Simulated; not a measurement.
An input:

```yaml
crystal:
  lattice:
    - [0.0, 3.682682064, 3.682682064]
    - [3.682682064, 0.0, 3.682682064]
    - [3.682682064, 3.682682064, 0.0]
  atoms:
    - { symbol: Lu, position: [0.125, 0.125, 0.125] }
    - { symbol: Lu, position: [0.875, 0.875, 0.875] }
hamiltonian:
  xc: r2scan
  pseudopotentials:
    kind: paw
    paw:
      Lu: "pseudopotentials/Lu.paw"
basis:
  ecutwfc: 500
  fft_grid_basis: typed
kpoints:
  mp_grid: { grid: [8, 8, 8], shift: [0, 0, 0] }
magnetization:
  spin_polarized: false
scf:
  occupations: { method: fermi_dirac, width: 0.1 }
  lower_state_search: "off"
output:
  stress: true
```

and its output:

```
band count auto-derived: 31, from the close of a first SCF at 30 (N_el = 50.0; filled up to band 25; 30 by the electrons, moments and atoms)
Engine: dft, x86_64-unknown-linux-gnu
Pseudopotentials: kind: paw
Pseudopotential: Lu, paw, valence charge 25, recommended cutoff 500 eV (meta_gga) 
Functional definition: r2SCAN
  parameter k0 = 0.174
  parameter k1 = 0.065
  parameter a1 = 4.9479
  exchange = r2scan_x(k0 = k0, k1 = k1, a1 = a1)
  correlation = r2scan_c
Crystal: 2 atoms, lattice volume = 99.890 Å³
Basis set: ecut = 500 eV, 2637 PW (Γ), exchange–correlation on 160×160×160 points (64 copies of the dense FFT grid, shifted against one another)
Bands: 30, of which v1, the nominal top of the filled ones, is band 25 counted from 1 (24 counted from 0)
Symmetry: 48 space group operations
Space group: Fd-3m (ITA 227), of the structure as read, at distance tolerance 4.6e-5 Å
k-points: 29 of 512
Non-local potential: Lu, projectors of the file, l = 0: 3, l = 1: 2, l = 2: 2, l = 3: 3
PAW form: soft (Blöchl's): semilocal exchange-correlation on the pseudo side does not see the compensation charge
PAW frozen core: Lu, regenerated for the run's functional (the file was generated under x = pbe(κ = 0.804, μ = 0.2195149727645171), c = pbe(β = 0.06672455060314922))
PAW one-centre angular grid: Lu, 974 points (default); XC on 160 Gauss nodes
Initial density: superposition of atomic densities (neutral atoms: chi_scale 0, normalization atom), corrected by the library's trained network
Initial wavefunctions: pseudopotential atomic-orbital guess
Functional: x = r2scan, c = r2scan; τ floored in thin density (d = 2e-4 eV/Å³)
SCF iter   1: F=-29482.848336 eV  HF=-29483.045976 eV  |F-HF|=1.98e-1  |Δ(HF+E_count)|=         —  Δρ=8.35e-3  dr2=5.85e-2  dr2_τ=9.85e-3  ethr=1.77e-3  ⟨swp⟩=5.9  Hψ=3404  notcnv=0
SCF iter   2: F=-29482.190620 eV  HF=-29483.318743 eV  |F-HF|=1.13e0  |Δ(HF+E_count)|=   2.73e-1  Δρ=1.82e-2  dr2=2.28e-1  dr2_τ=2.88e-2  ethr=1.17e-4  ⟨swp⟩=6.0  Hψ=3828  notcnv=0
SCF iter   3: F=-29483.001994 eV  HF=-29483.004212 eV  |F-HF|=2.22e-3  |Δ(HF+E_count)|=   3.15e-1  Δρ=7.27e-4  dr2=6.88e-4  dr2_τ=6.25e-5  ethr=1.17e-4  ⟨swp⟩=6.0  Hψ=3944  notcnv=0
SCF iter   4: F=-29483.004345 eV  HF=-29483.004101 eV  |F-HF|=2.44e-4  |Δ(HF+E_count)|=   1.10e-4  Δρ=4.00e-4  dr2=1.61e-4  dr2_τ=2.35e-5  ethr=1.38e-6  ⟨swp⟩=2.0  Hψ=1957  notcnv=0
SCF iter   5: F=-29483.004428 eV  HF=-29483.004418 eV  |F-HF|=9.98e-6  |Δ(HF+E_count)|=   3.16e-4  Δρ=1.46e-4  dr2=3.34e-5  dr2_τ=3.20e-7  ethr=3.21e-7  ⟨swp⟩=2.0  Hψ=1793  notcnv=0
SCF iter   6: F=-29483.004467 eV  HF=-29483.004466 eV  |F-HF|=6.91e-7  |Δ(HF+E_count)|=   4.82e-5  Δρ=5.22e-5  dr2=3.91e-6  dr2_τ=8.21e-8  ethr=6.68e-8  ⟨swp⟩=3.0  Hψ=2037  notcnv=0
...
  k-point 2: bands = ["-52.1891", "-52.1418", "-22.3407", "-22.3407", "-22.3203", "-22.0450", "-22.0213", "-22.0213", "0.6521", "0.6846", "0.6846", "0.6854", "0.6979", "0.7074", "0.7074", "0.7287", "0.7287", "0.7340", "0.7495", "0.7495", "0.7527", "0.7554", "2.6213", "6.8225", "6.9484", "6.9484", "7.5625", "7.6191", "7.6191", "8.8131"]
  k-point 28: bands = ["-52.1654", "-52.1654", "-22.3843", "-22.3843", "-22.1841", "-22.1841", "-21.9785", "-21.9785", "0.6770", "0.6770", "0.6935", "0.6935", "0.7013", "0.7013", "0.7171", "0.7171", "0.7264", "0.7264", "0.7383", "0.7383", "0.7500", "0.7500", "5.2131", "5.2131", "6.1500", "6.1500", "7.7524", "7.7524", "8.1253", "8.1253"]
Bands: 31, of which v1, the nominal top of the filled ones, is band 25 counted from 1 (24 counted from 0)
Initial density: handed on by an earlier stage of this run
iter 1 solved again at ethr=3.50e-8 eV; its pass at ethr=3.10e-3 eV (dr2=1.75e-5 eV) is discarded
SCF iter   1: F=-29483.004472 eV  HF=-29483.004472 eV  |F-HF|=6.76e-8  |Δ(HF+E_count)|=         —  Δρ=8.45e-6  dr2=8.83e-8  dr2_τ=9.62e-10  ethr=3.50e-8  ⟨swp⟩=3.9  Hψ=6277  notcnv=0
SCF iter   2: F=-29483.004472 eV  HF=-29483.004472 eV  |F-HF|=2.93e-7  |Δ(HF+E_count)|=   1.86e-7  Δρ=1.06e-5  dr2=7.25e-8  dr2_τ=8.71e-9  ethr=1.77e-10  ⟨swp⟩=7.7  Hψ=4689  notcnv=0
SCF iter   3: F=-29483.004472 eV  HF=-29483.004472 eV  |F-HF|=2.81e-9  |Δ(HF+E_count)|=   6.43e-8  Δρ=3.99e-6  dr2=1.86e-8  dr2_τ=7.33e-10  ethr=1.45e-10  ⟨swp⟩=5.0  Hψ=3786  notcnv=0
SCF 2 converged in 3 iterations: F = -29483.004472 eV  dr2 = 1.86e-8
SCF converged after 10 iterations (7 of them on 30 bands)
Free energy (F): -29483.004472 eV
Harris-Foulkes:  -29483.004472 eV  (|F-HF|=2.81e-9)
Internal energy: -29482.859032 eV  (E = F + TS)
E sigma→0 (E₀):  -29482.931752 eV
Entropy (-TS):   -0.145440 eV (-72.720 meV/atom)
Fermi energy:    6.761366 eV
--- Per-component energies (eV) ---
  E_band       = -422.415519
  E_kinetic    = 827.213410
  E_local      = -16794.214086  (includes V_loc(G=0)·N_el)
  E_nonlocal   = 1146.113915
  E_hartree    = 7109.335420
  E_xc         = -421.159601
  E_vxc        = -574.358168  (∫ρ·V_xc dr)
  E_paw        = -14769.345381  (= ΣΔE_a)
  E_vpaw       = 721.921282  (= ΣTr[D̂ρ^β])
  E_aug_tail   = 0.000026  (compensation charges beyond the density's cutoff)
  E_vtau       = 32.220380  (kinetic-family band-sum trace: ∫τ·v_τ [+ j·A + Jᵃ·Aᵃ] dr)
  E_ewald      = -6582.157782
  E_core_change = 1.355046  (= ΣΔE_core)
  E_smearing   = -0.145440  (= −TS)
  E_closure    = -0.000000  (closes the sum)
  Σ components = -29483.004472   (vs F -29483.004472, Δ=0.00e0)
--- Stress (GPa, compression-positive) ---
        0.009569      -0.000000       0.000000
        0.000000       0.009569       0.000000
        0.000000       0.000000       0.009569
  P = ⅓ Tr σ = 0.0096 GPa (0.096 kbar)
--- Band table (eV; the first three rows and the last of 29) ---
  k-point 0: bands = ["-52.1955", "-52.1357", "-22.3257", "-22.3257", "-22.3257", "-22.0368", "-22.0368", "-22.0368", "0.6387", "0.6845", "0.6845", "0.6845", "0.7000", "0.7000", "0.7000", "0.7358", "0.7358", "0.7358", "0.7530", "0.7530", "0.7530", "0.7593", "1.9966", "7.1869", "7.1869", "7.2006", "7.2006", "7.2006", "8.7057", "8.7057", "8.7057"]
  k-point 1: bands = ["-52.1938", "-52.1373", "-22.3303", "-22.3303", "-22.3242", "-22.0393", "-22.0322", "-22.0322", "0.6427", "0.6838", "0.6838", "0.6847", "0.6994", "0.7029", "0.7029", "0.7333", "0.7333", "0.7354", "0.7522", "0.7522", "0.7529", "0.7581", "2.1583", "7.0085", "7.0085", "7.1153", "7.4519", "7.4519", "8.3203", "8.7035", "8.7035"]
  k-point 2: bands = ["-52.1893", "-52.1419", "-22.3408", "-22.3408", "-22.3204", "-22.0452", "-22.0215", "-22.0215", "0.6519", "0.6844", "0.6844", "0.6852", "0.6976", "0.7072", "0.7072", "0.7284", "0.7284", "0.7337", "0.7493", "0.7493", "0.7525", "0.7552", "2.6212", "6.8224", "6.9484", "6.9484", "7.5624", "7.6190", "7.6190", "8.8132", "8.8132"]
  k-point 28: bands = ["-52.1656", "-52.1656", "-22.3844", "-22.3844", "-22.1843", "-22.1843", "-21.9786", "-21.9786", "0.6767", "0.6767", "0.6933", "0.6933", "0.7011", "0.7011", "0.7168", "0.7168", "0.7262", "0.7262", "0.7381", "0.7381", "0.7498", "0.7498", "5.2131", "5.2131", "6.1499", "6.1499", "7.7523", "7.7523", "8.1253", "8.1253", "10.2489"]
```

Launched by

```sh
dft run input.yaml --threads 1 --pin off --max-ram 3584MiB --backend cpu --events-out ev --progress --plain --runs-dir out
```

On 1 thread of Intel(R) Xeon(R) Platinum 8259CL CPU @ 2.50GHz (Skylake/Cascade Lake) (shared host) this took about 29 s of wall time and 29 s of CPU time.
